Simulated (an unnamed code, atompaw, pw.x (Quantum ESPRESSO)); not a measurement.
## hafnium: does the PAW (atompaw) potential hold in the solid?

| Property | Result |
| --- | --- |
| Element | Hf |
| Generator | atompaw 4.2.0.5 |
| Type | PAW |
| Functional | PBE |
| Relativity | scalar-relativistic |
| Frozen core | [Kr] 4d10 4f14 |
| Valence charge | 12 |
| Reference configuration | 5s2 5p6 5d2 6s2 6p0 |
| Partial waves | 5s (bound): rc 1.35 bohr; 6s (bound): rc 1.70 bohr; 5p (bound): rc 2.10 bohr; 6p (bound, empty): rc 2.70 bohr; 5d (bound): rc 2.70 bohr; 5d channel at 3.05 Ry: rc 2.70 bohr |
| Local potential | ultrasoft scheme with l = 3 at -0.5 Ry, radius 2.20 bohr |
| Core correction | smooth core density matched at 2.50 bohr |
| Augmentation charge | besselshape compensation charge, radius 2.40 bohr; PAW radius 2.70 bohr; waves and projectors: custom rrkj gramschmidtortho |

Atomic tests: cutoffs needed: 30 Ry and 40 Ry (the cutoffs (Ry, on a coarse ladder) from which the occupation-weighted sum of valence levels, in a spherical-Bessel basis at the reference potential, stays within 10 and 1 mRy of its value at 400 Ry); ghost test: no extra level below or beside the all-electron valence levels (s, p, d, f tested) (spherical-Bessel basis up to 400 Ry, 20 bohr box); lowest eigenvalue of the overlap operator: 0.24 (s channel).

Crystal test: fcc Hf in pw.x 7.5, no spin, 13³ k-points, Fermi–Dirac smearing 0.01 Ry, cutoffs 50/500 Ry. The reference is all-electron LAPW (unnamed code) with the same functional, mesh and smearing; V0 and B0 come from Birch–Murnaghan fits to the pressures at five volumes. Errors are pseudo minus all-electron; Δ is the rms difference of the E(V) curves that follow from these fits, minima aligned, over ±6 % about the mean V0. Mesh and smearing are coarse, so the numbers serve the comparison and aren't converged zero-temperature values; the lattice is a test structure that the element need not adopt.

All-electron: a0 = 4.490 Å (V0 = 22.63 Å³/atom), B0 = 101.6 GPa.

Problem. How far does the potential miss the all-electron equation of state?

Solution. mean pressure error (GPa): +0.95; a0 (Å): 4.504; a0 error (%): +0.30; B0 error (%): +1.7; Δ (meV/atom): 4.6.

| V (Å³/atom) | P all-electron (GPa) | P pseudo (GPa) |
| --- | --- | --- |
| 21.547 | 5.40 | 6.60 |
| 22.114 | 2.43 | 3.50 |
| 22.681 | -0.23 | 0.71 |
| 23.248 | -2.62 | -1.79 |
| 23.815 | -4.76 | -4.04 |

Problem. At the middle volume, how do free energy and pressure move when the wave cutoff is lowered (ecutrho held at 500 Ry)?

Solution.

```json
{"cutoff (Ry)": "22", "shift of F (meV/atom)": "+200.2", "shift of P (GPa)": "-3.69"}
{"cutoff (Ry)": "30", "shift of F (meV/atom)": "+35.3", "shift of P (GPa)": "-1.17"}
{"cutoff (Ry)": "40", "shift of F (meV/atom)": "+4.5", "shift of P (GPa)": "-0.09"}
```

The run at the middle volume (84 k-points, 9 iterations) took about 30 s on one core of a shared host (Intel(R) Xeon(R) Platinum 8259CL CPU @ 2.50GHz, 96 threads, 755 GiB, load 42).
